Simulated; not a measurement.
## Mn, fcc: geometry optimisation

These are results of DFT, LDA (PW92), plane waves (420 eV) with PAW, scalar-relativistic, not measurements. (PAW data from PBE, frozen cores regenerated.)

k-point mesh 12×12×9, Fermi-Dirac smearing 0.05 eV, starting moments 3.00, -3.00 μB. Cell and atoms relax.

Starting structure:

```yaml
crystal:
  lattice:
    - [2.5517904449, 0.0, 0.0]
    - [0.0, 2.5517904449, 0.0]
    - [0.0, 0.0, 3.6087766556]
  atoms:
    - { symbol: Mn, position: [0.0, 0.0, 0.0], spin: 3.0 }
    - { symbol: Mn, position: [0.5, 0.5, 0.5], spin: -3.0 }
hamiltonian:
  xc: lda
  pseudopotentials:
    kind: paw
    paw:
      Mn: "pseudopotentials/Mn.paw"
basis:
  ecutwfc: 420
  fft_grid_basis: typed
kpoints:
  mp_grid: { grid: [12, 12, 9], shift: [0, 0, 0] }
magnetization:
  spin_polarized: true
scf:
  occupations: { method: fermi_dirac, width: 0.05 }
relax:
  max_steps: 60
  f_tol: 0.01
  cell: {}
```

Question: What cell does the relaxation end in?

Answer: Fm-3m with a = 3.429 Å; 10.08 Å³ per atom against 11.75 at the start (-14.2 %).

Question: How much energy does the relaxation gain?

Answer: 183.5 meV per atom.

Path of the relaxation (the plane waves are chosen anew near the end, which can shift the energy a little):

| step | E − E(final) (meV/atom) | V (Å³/atom) | P (GPa) | max force (eV/Å) |
| --- | --- | --- | --- | --- |
| 0 | 183.45 | 11.750 | -26.49 | 0.000 |
| 1 | 37.33 | 10.717 | -15.58 | 0.000 |
| 2 | -0.08 | 10.088 | -0.21 | 0.000 |
| 3 | -0.26 | 10.079 | 0.09 | 0.000 |
| 4 | -0.46 | 10.081 | 0.02 | 0.000 |
| 5 | 0.00 | 10.081 | -0.04 | 0.000 |
| 6 | 0.00 | 10.081 | -0.01 | 0.000 |
| 7 | 0.00 | 10.081 | -0.01 | 0.000 |

Question: Which magnetic state does it end in?

Answer: non-magnetic.

The run behind this (2 atoms in its input) needed 44 s (wall time) on 2 threads (processor not recorded). The program was a development build.
